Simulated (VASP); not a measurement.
# Os (R-3m) in VASP: a series of runs, part 2 of 2

VASP 6.6.1.

## Step 4: Single point, PBEsol

This run uses another cell than the first one, of 14.41 Å³/atom, 1.032 times its volume.

INCAR reads:

```
PREC = Accurate
ENCUT = 520
EDIFF = 1E-6
ISMEAR = 0
SIGMA = 0.1
LREAL = F
LASPH = T
NELM = 100
ALGO = Normal
ISIF = 2
LWAVE = F
LCHARG = T
GGA = PS
LELF = T
LVHAR = T
NBANDS = 19
```

KPOINTS reads:

```
regular mesh
0
Gamma
  6 6 4
```

POSCAR reads:

```
Os
1.0
    3.5303613409      0.0000000000      0.0000000000
   -1.7651806705      3.0573826058      0.0000000000
    0.0000000000      0.0000000000      4.0053131196
Os
3
Direct
    0.2254000000      0.0000000000      0.3333333333
    0.0000000000      0.2254000000      0.6666666667
    0.7746000000      0.7746000000      0.0000000000
```

Potentials or basis: VASP PAW PBE potentials, release 64 (Os).

On the command line:

```sh
$ cat potpaw_PBE.64/Os/POTCAR > POTCAR
$ mpirun -np 1 vasp_std > vasp.out
```

OUTCAR:

```text
PREC = Accurate
   ENCUT = 520
   EDIFF = 1E-6
   ISMEAR = 0
   LREAL = F
   LASPH = T
   NELM = 100
   ISIF = 2
   GGA = PS

 ion  position               nearest neighbor table
   1  0.225  0.000  0.333-   3 1.92   2 1.92   3 2.78   3 2.78   2 2.78   2 2.78   2 3.00   3 3.00

   2  0.000  0.225  0.667-   3 1.92   1 1.92   3 2.78   3 2.78   1 2.78   1 2.78   1 3.00   3 3.00

   3  0.775  0.775  0.000-   1 1.92   2 1.92   2 2.78   1 2.78   1 2.78   2 2.78   1 3.00   2 3.00

  LATTYP: Found a hexagonal cell.
 ALAT       =     3.5303613409
 C/A-ratio  =     1.1345334749

  Lattice vectors:

 A1 = (   3.5303613409,   0.0000000000,   0.0000000000)
 A2 = (  -1.7651806705,   3.0573826058,   0.0000000000)
 A3 = (   0.0000000000,   0.0000000000,   4.0053131196)

Analysis of symmetry for initial positions (statically):
=====================================================================
 Subroutine PRICEL returns:
 Original cell was already a primitive cell.

 Routine SETGRP: Setting up the symmetry group for a
 hexagonal supercell.

 Subroutine GETGRP returns: Found  6 space group operations
 (whereof  2 operations were pure point group operations)
 out of a pool of 24 trial point group operations.

The static configuration has the point symmetry C_2 .
 The point group associated with its full space group is D_3 .

Analysis of symmetry for dynamics (positions and initial velocities):
=====================================================================
 Subroutine PRICEL returns:
 Original cell was already a primitive cell.

 Routine SETGRP: Setting up the symmetry group for a
 hexagonal supercell.

 Subroutine GETGRP returns: Found  6 space group operations
 (whereof  2 operations were pure point group operations)
 out of a pool of 24 trial point group operations.

The dynamic configuration has the point symmetry C_2 .
 The point group associated with its full space group is D_3 .

 Subroutine INISYM returns: Found  6 space group operations
 (whereof  2 operations are pure point group operations),
 and found     1 'primitive' translations

----------------------------------------------------------------------------------------

                                     Primitive cell

  volume of cell :      43.2320

  direct lattice vectors                    reciprocal lattice vectors
     3.530361341  0.000000000  0.000000000     0.283257124  0.163538577  0.000000000
    -1.765180670  3.057382606  0.000000000     0.000000000  0.327077154  0.000000000
     0.000000000  0.000000000  4.005313120     0.000000000  0.000000000  0.249668371

  length of vectors
     3.530361341  3.530361341  4.005313120     0.327077154  0.327077154  0.249668371

  position of ions in fractional coordinates (direct lattice)
     0.225400000  0.000000000  0.333333333
     0.000000000  0.225400000  0.666666667
     0.774600000  0.774600000  0.000000000

  ion indices of the primitive-cell ions
   primitive index   ion index
                 1           1
                 2           2
                 3           3

----------------------------------------------------------------------------------------

 KPOINTS: regular mesh

Automatic generation of k-mesh.
 Grid dimensions read from file:
 generate k-points for:    6    6    4

 Generating k-lattice:

  Cartesian coordinates                     Fractional coordinates (reciprocal lattice)
     0.047209521  0.027256429  0.000000000     0.166666667  0.000000000  0.000000000
     0.000000000  0.054512859  0.000000000     0.000000000  0.166666667  0.000000000
     0.000000000  0.000000000  0.062417093     0.000000000  0.000000000  0.250000000

  Length of vectors
     0.054512859  0.054512859  0.062417093

  Shift w.r.t. Gamma in fractional coordinates (k-lattice)
     0.000000000  0.000000000  0.000000000

 Subroutine IBZKPT returns following result:
 ===========================================

 Found     24 irreducible k-points:

 Following reciprocal coordinates:
            Coordinates               Weight
  0.000000  0.000000  0.000000      1.000000
  0.166667 -0.000000  0.000000      6.000000
  0.333333  0.000000  0.000000      6.000000
  0.500000  0.000000  0.000000      3.000000
  0.166667  0.166667  0.000000      6.000000
  0.333333  0.166667  0.000000     12.000000
[... 16 lines left out ...]
  0.333333  0.166667  0.500000     12.000000
  0.333333  0.333333  0.500000      2.000000
   k-points           NKPTS =     24   k-points in BZ     NKDIM =     24   number of bands    NBANDS=     19
   number of dos      NEDOS =    301   number of ions     NIONS =      3
   total plane-waves  NPLWV =  23520
   dimension x,y,z NGX =    28 NGY =   28 NGZ =   30
   dimension x,y,z NGXF=    56 NGYF=   56 NGZF=   60
   ions per type =               3
   NGX,Y,Z   is equivalent  to a cutoff of  13.19, 13.19, 12.45 a.u.
   NGXF,Y,Z  is equivalent  to a cutoff of  26.37, 26.37, 24.90 a.u.
 SYSTEM =  unknown system
   PREC   = accura    normal or accurate (medium, high low for compatibility)
   ISTART =      0    job   : 0-new  1-cont  2-samecut
   ICHARG =      2    charge: 1-file 2-atom 10-const
   ISPIN  =      1    spin polarized calculation?
   LNONCOLLINEAR =      F non collinear calculations
   LSORBIT =      F    spin-orbit coupling
   LASPH  =      T    aspherical Exc in radial PAW
   ENCUT  =  520.0 eV  38.22 Ry    6.18 a.u.   6.56  6.56  7.45*2*pi/ulx,y,z
   NELM   =    100;   NELMIN=  2; NELMDL= -5     # of ELM steps
   EDIFF  = 0.1E-05   stopping-criterion for ELM
   LREAL  =      F    real-space projection
   EDIFFG = 0.1E-04   stopping-criterion for IOM
   NSW    =      0    number of steps for IOM
   IBRION =     -1    ionic relax: 0-MD 1-quasi-New 2-CG
   NFREE  =      0    steps in history (QN), initial steepest desc. (CG)
   ISIF   =      2    stress and relaxation
   ISYM   =      2    0-nonsym 1-usesym 2-fastsym
   POTIM  = 0.5000    time-step for ionic-motion
   TEBEG  =    0.0;   TEEND  =   0.0 temperature during run
   PSTRESS=    0.0 pullay stress
   NELECT =      24.0000    total number of electrons
   NUPDOWN=      -1.0000    fix difference up-down
   EMIN   =  10.00;   EMAX   =-10.00  energy-range for DOS
   EFERMI =   0.00;   METHOD = LEGACY
   ISMEAR =     0;   SIGMA  =   0.10  broadening in eV -4-tet -1-fermi 0-gaus
   EFERMI_NEDOS =   21; number of points for ismear=-14 and -15
   IALGO  =     38    algorithm
   IMIX   =      4    mixing-type and parameters
     AMIX     =   0.40;   BMIX     =  1.00
     AMIX_MAG =   1.60;   BMIX_MAG =  1.00
  volume/ion in A,a.u.               =      14.41        97.25
  Fermi-wavevector in a.u.,A,eV,Ry     =   1.345479  2.542586 24.630796  1.810312
  Thomas-Fermi vector in A             =   2.473388
   LORBIT       =      0    0 simple, 1 ext, 2 COOP (PROOUT), +10 PAW based schemes
   GGA     = PS    functional components
   LHFCALC =     F    Hartree Fock is set to
   AEXX    =    0.0000 exact exchange contribution
   IVDW    =     0    specifies the selected vdW correction
   LEPSILON=     F    determine dielectric tensor
   LRPA    =     F    only Hartree local field effects (RPA)
 non-spin polarized calculation
 Gauss-broadening in eV      SIGMA  =   0.10
  energy-cutoff  :      520.00
  volume of cell :       43.23
 maximum number of plane-waves:      1202
 NGX is ok and might be reduce to    28
   NGX = 13   NGY = 13   NGZ = 15

 number of electron      23.9999999 magnetization

 Free energy of the ion-electron system (eV)
  ---------------------------------------------------
  ext. energy  EPLUGINS =         0.00000000
  ---------------------------------------------------
  free energy    TOTEN  =       -21.66627164 eV

  energy without entropy =      -21.65260756  energy(sigma->0) =      -21.65943960

 E-fermi :   9.1919     XC(G=0): -13.5915

 val. band max:        9.1183236600   @ k =   0.3333   0.3333   0.2500
 cond. band min:       9.2204325472   @ k =   0.3333   0.1667   0.2500
 fundamental gap:      0.1021088872
 Fermi energy:         9.1919488797

 k-point     1 :       0.0000    0.0000    0.0000
  band No.  band energies     occupation
      1      -1.2382      2.00000
      2       0.5150      2.00000
      3       0.5150      2.00000
      4       1.4504      2.00000
      5       1.8664      2.00000
      6       1.8664      2.00000
[... 505 lines left out ...]
      6       3.6303      2.00000
[... 11 lines left out ...]
     18      13.8173      0.00000
     19      16.4207      0.00000

------------------------ aborting loop because EDIFF is reached ----------------------------------------

  FORCE on cell =-STRESS in cart. coord.  units (eV):
  Direction    XX          YY          ZZ          XY          YZ          ZX
  --------------------------------------------------------------------------------------
  -------------------------------------------------------------------------------------
  Total       34.9101649     34.9101649     61.7021222     -0.0000000     -0.0000000      0.0000000
  in kB     1293.7699509   1293.7699510   2286.6793067     -0.0000000     -0.0000000      0.0000000
  external PRESSURE =    1624.7397362 kB  Pullay stress =       0.0000000 kB

 VOLUME and BASIS-vectors are now :
 -----------------------------------------------------------------------------
  energy-cutoff  :      520.00
  volume of cell :       43.23
      direct lattice vectors                 reciprocal lattice vectors
     3.530361341  0.000000000  0.000000000     0.283257124  0.163538577  0.000000000
    -1.765180670  3.057382606  0.000000000     0.000000000  0.327077154  0.000000000
     0.000000000  0.000000000  4.005313120     0.000000000  0.000000000  0.249668371

 POSITION                                       TOTAL-FORCE (eV/Angst)
 -----------------------------------------------------------------------------------
      0.79574      0.00000      1.33510        25.484969     -0.000000      0.000000
     -0.39787      0.68913      2.67021       -12.742485     22.070631     -0.000000
      1.36731      2.36825      0.00000       -12.742485    -22.070631     -0.000000
 -----------------------------------------------------------------------------------
    total drift:                               -0.000000     -0.000000      0.000000

  FREE ENERGIE OF THE ION-ELECTRON SYSTEM (eV)
  ---------------------------------------------------
  free  energy   TOTEN  =       -21.6662716417 eV

  energy  without entropy=      -21.6526075633  energy(sigma->0) =      -21.65943960
```

OSZICAR:

```text
N       E                     dE             d eps       ncg     rms          rms(c)
DAV:   1     0.192048949449E+03    0.19205E+03   -0.11340E+04   912   0.121E+03
DAV:   2    -0.104127921031E+02   -0.20246E+03   -0.19198E+03   924   0.418E+02
DAV:   3    -0.225039682779E+02   -0.12091E+02   -0.11649E+02  1079   0.862E+01
DAV:   4    -0.227708640785E+02   -0.26690E+00   -0.26578E+00  1029   0.139E+01
DAV:   5    -0.227734324547E+02   -0.25684E-02   -0.25677E-02  1080   0.113E+00    0.294E+01
DAV:   6    -0.220332590979E+02    0.74017E+00   -0.19442E-01   984   0.277E+00    0.177E+01
DAV:   7    -0.216682234911E+02    0.36504E+00   -0.32820E-01  1018   0.371E+00    0.528E-01
DAV:   8    -0.216663054989E+02    0.19180E-02   -0.20385E-02   984   0.992E-01    0.244E-01
DAV:   9    -0.216663363774E+02   -0.30878E-04   -0.43339E-04  1127   0.173E-01    0.546E-02
DAV:  10    -0.216662803586E+02    0.56019E-04   -0.33909E-05  1005   0.503E-02    0.157E-02
DAV:  11    -0.216662718424E+02    0.85162E-05   -0.43798E-06   987   0.238E-02    0.279E-03
DAV:  12    -0.216662716417E+02    0.20069E-06   -0.77786E-08   525   0.299E-03
   1 F= -.21666272E+02 E0= -.21659440E+02  d E =-.136641E-01
```

It took 12 s on 1 thread of Intel Xeon Platinum 8488C (Sapphire Rapids), shared host; peak memory 0.16 GiB.

What came out:

- Free energy: -21.6663 eV
- Pressure: 162.5 GPa
- Largest force: 25.485 eV/Å
- Band gap on the k mesh: none (metal or under the smearing width)

Forces on the atoms (eV/Å):
```
Os   25.485   0.000   0.000
Os  -12.742  22.071   0.000
Os  -12.742 -22.071   0.000
```

Levels at points of the mesh, in eV from the Fermi level:
| k point | band 9 | band 10 | band 11 | band 12 | band 13 | band 14 | band 15 | band 16 |
| --- | --- | --- | --- | --- | --- | --- | --- | --- |
| (0.00, 0.00, 0.00) | -3.04 | -1.23 | -0.60 | -0.60 | 3.10 | 3.10 | 4.23 | 4.55 |
| (0.50, 0.00, 0.00) | -2.85 | -1.58 | -0.88 | -0.56 | 0.25 | 1.36 | 1.92 | 3.13 |
| (0.00, 0.00, 0.50) | -4.06 | -2.56 | -0.79 | -0.79 | 1.98 | 1.98 | 4.27 | 6.18 |
| (0.50, 0.00, 0.50) | -2.33 | -2.02 | -1.60 | -1.05 | 0.53 | 0.79 | 3.02 | 3.21 |

Caveat: the k mesh is coarse (spacing up to 0.39 Å⁻¹), so the values aren't converged; the pressure on the cell as given is tens of GPa; the PAW data sets were made with another functional, which shifts forces and pressure a little. The run has no spin-orbit coupling, so splittings on Os are missing.

## Step 5: The runs side by side

```tsv
task	cell	cutoff (eV)	gap on the mesh (eV)	pressure (GPa)	largest force (eV/Å)
single point	R-3m, 13.96 Å³/atom	520	none	0.5	-
relaxation of cell and atoms	relaxed	600	-	0.0	0.01
single point	P3_121, 14.41 Å³/atom	520	none	162.5	25.48
```

Alike in all rows: level PBEsol; potentials or basis VASP PAW PBE potentials, release 64 (Os); no spin polarisation; k mesh 6 × 6 × 4; smearing gaussian 0.1 eV; the mesh is coarse, so values aren't converged.

Caveats: all runs use coarse meshes; the PAW data sets were made with another functional, which shifts forces and pressure a little; the bands computed are all filled at some k points, so no gap is given (some runs); the pressure on the cell as given is tens of GPa (some runs).

Absolute energies hang on the potentials; compare differences alone.
